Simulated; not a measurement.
This log comes from an electronic-structure code, run on a 6-atom cell of ZrTiO₄ built on tetragonal HfO2 (relaxed group P-4m2). The cell was relaxed beforehand with r2SCAN.

The cell given to it:
```xyz
6
Lattice="3.4904 0.0000 0.0000 0.0000 3.4904 0.0000 0.0000 0.0000 5.2080" Properties=species:S:1:pos:R:3 pbc="T T T"
Ti    1.7452    1.7452    2.6040
Zr    0.0000    0.0000    0.0000
O     1.7452    0.0000    3.4791
O     0.0000    1.7452    4.2083
O     0.0000    1.7452    1.7289
O     1.7452    0.0000    0.9998
```

Main lines of the log:
```
Pseudopotential: Ti, paw, valence charge 12, recommended cutoff 500 eV (meta_gga)
Pseudopotential: Zr, paw, valence charge 12, recommended cutoff 500 eV (meta_gga)
Pseudopotential: O, paw, valence charge 6, recommended cutoff 500 eV (meta_gga)
Functional definition: r2SCAN
Crystal: 6 atoms, lattice volume = 63.450 Å³
Basis set: ecut = 500 eV, 1611 PW (Γ)
Bands: 30, of which v1, the nominal top of the filled ones, is band 24 counted from 1 (23 counted from 0)
Symmetry: 8 space group operations
k-points: 56 of 144 (irreducible under 2 space group operations, time reversal used)
preconditioner: auto → Resta (q_TF=auto, 2.604 Å⁻¹)  ε∞=5.0  [insulator: Δε(μ)=3.338 eV  ℏωp=28.7 eV]
SCF 1 converged in 11 iterations: F = -8983.752311 eV  dr2 = 7.63e-12
SCF 1 converged in 4 iterations: F = -8983.716760 eV  dr2 = 1.54e-8
SCF converged after 11 iterations
Free energy (F): -8983.752311 eV
Fermi energy:    10.197986 eV
--- Per-component energies (eV) ---
  E_band       = -284.284541
  E_kinetic    = 1315.592704
  E_local      = -2586.579660
  E_nonlocal   = 266.698447
  E_hartree    = 923.173499
  E_xc         = -547.186026
  E_vxc        = -773.219453
  E_paw        = -4663.302575
  E_vpaw       = -401.843177
  E_vtau       = 48.715412
  E_ewald      = -3691.606909
  E_core_change = -0.545962
--- Dielectric response (ions clamped): 3 representative field directions + reference, inside a basis on a mesh of 144 k-points ---
  ε∞ (high-frequency dielectric tensor):
        6.717253     0.000000     0.000000
        0.000000     6.717253     0.000000
        0.000000     0.000000     5.235594
  Born effective charges Z* (e; rows j = field, columns β = displacement):
    site 0:
         6.75384    0.00000    0.00000
         0.00000    6.75384    0.00000
         0.00000    0.00000    3.88240
    site 1:
         5.61990    0.00000    0.00000
         0.00000    5.61990    0.00000
         0.00000    0.00000    5.15264
    site 2:
        -1.74502    0.00000    0.00000
         0.00000   -4.60418    0.00000
         0.00000    0.00000   -2.06478
    site 3:
        -2.03729    0.00000    0.00000
         0.00000   -3.98726    0.00000
         0.00000    0.00000   -2.45274
    site 4:
        -4.60418    0.00000    0.00000
         0.00000   -1.74502    0.00000
         0.00000    0.00000   -2.06478
    site 5:
        -3.98726    0.00000    0.00000
         0.00000   -2.03729    0.00000
         0.00000    0.00000   -2.45274
  ε∞ is read to err by 2.1e-2, Z* by 3.2e-2 e
```

**Question.** Reconstruct the input.

**Answer.**
```yaml
crystal:
  # lattice and atoms as above
kpoints:
  mp_grid: { grid: [6, 6, 4] }
hamiltonian:
  xc: r2scan
scf:
  occupations: { method: fixed }
dielectric: {}
```
A response with clamped ions alone is the dielectric block. The term E_vtau belongs to a meta-GGA, which reads the kinetic-energy density. Keys that aren't typed take their defaults; thresholds and the kind of smearing can't be read off these lines.

Command: `dft run input.yaml --threads 4 --pin off --max-ram 6451MiB --backend cpu --events-out ev --progress --plain --runs-dir out`.

**Question.** It ran on 4 threads of Arm Neoverse V2, with other jobs on the host. About how long did it take, and what peak of host memory did it reach?

**Answer.** About 56 s, with a peak of 1.2 GiB.

Computed, not measured; no magnetism was allowed, and whether the structure is a known phase isn't checked.
